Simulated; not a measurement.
Level of theory: DFT PBE, scalar-relativistic, plane waves, PAW. Cutoff 420 eV, Γ-centred meshes of about 0.25 Å⁻¹ or finer for metals and 0.3 Å⁻¹ for insulators (2π included), Gaussian smearing. No spin polarisation.

A search over trial structures of Zn₂SnO₃ gave this relaxed cell.

```yaml
crystal:
  lattice:
    - [5.19868, -2.83883, 0.00000]
    - [5.19868, 2.83883, 0.00000]
    - [0.00000, 0.00000, 5.76287]
  atoms:
    - { symbol: Zn, position: [0.49366, 0.84733, 0.99689] }
    - { symbol: Zn, position: [0.15267, 0.50634, 0.99689] }
    - { symbol: Zn, position: [0.84733, 0.49366, 0.49689] }
    - { symbol: Zn, position: [0.50634, 0.15267, 0.49689] }
    - { symbol: Sn, position: [0.22185, 0.77815, 0.51686] }
    - { symbol: Sn, position: [0.77815, 0.22185, 0.01686] }
    - { symbol: O, position: [0.54051, 0.83279, 0.34444] }
    - { symbol: O, position: [0.16721, 0.45949, 0.34444] }
    - { symbol: O, position: [0.85173, 0.14827, 0.47349] }
    - { symbol: O, position: [0.83279, 0.54051, 0.84444] }
    - { symbol: O, position: [0.45949, 0.16721, 0.84444] }
    - { symbol: O, position: [0.14827, 0.85173, 0.97349] }
```

Wave vectors count in units of this cell's reciprocal vectors.

Question: Is this structure dynamically stable, and if not, what does it turn into?

Answer: No. The phonons on a 2×2×1 q mesh of the computed 12-atom cell go imaginary, to 31i cm⁻¹ at q = (0.00, 0.00, 0.00). With atoms moved at random and symmetry off, it falls by 35 meV/atom into Cm (No. 8). Conventional cell: a = 6.075 Å, b = 10.319 Å, c = 5.563 Å, β = 92.1°. Around Zn on its first site lie 4 O at 1.98–2.04 Å; around Zn on its second site lie 4 O at 1.99–2.04 Å; Sn on its first site has 1 O at 2.14 Å, 2 O at 2.28 Å and 1 O at 2.55 Å; O on a site of symmetry 1 is surrounded by 3 Zn at 1.99–2.04 Å and 1 Sn at 2.28 Å; 4 more sites not described.

```xyz
12
Lattice="3.0374 -5.1594 0.0000 3.0374 5.1594 0.0000 -0.2066 0.0000 5.5596" Properties=species:S:1:pos:R:3 pbc="T T T"
Zn    1.8433   -1.8286    5.5144
Zn    1.8433    1.8286    5.5144
Zn    3.9309   -1.7535    2.7668
Zn    3.9309    1.7535    2.7668
Sn    1.0096    0.0000    3.0293
Sn    5.0358    0.0000    0.1849
O     2.0694   -1.9693    3.4899
O     2.0694    1.9693    3.4899
O     4.5959    0.0000    3.5748
O     3.8527   -1.9727    0.7499
O     3.8527    1.9727    0.7499
O     1.0421    0.0000    5.1642
```

Wall-clock times, where recorded: PBE cell relaxation (2 runs, 12 atoms), 3.9 to 7.5 min each on 1 to 4 threads; PBE phonon run, 59 min on 3 threads. They ran on Intel Xeon at 2.7 GHz. Launch command of the longest: `dft run input.yaml --threads 3 --pin off --max-ram 7680MiB --backend cpu --events-out ev --progress --plain --runs-dir out`. This isn't a like-for-like benchmark. The hosts were shared, and the program was a development build.
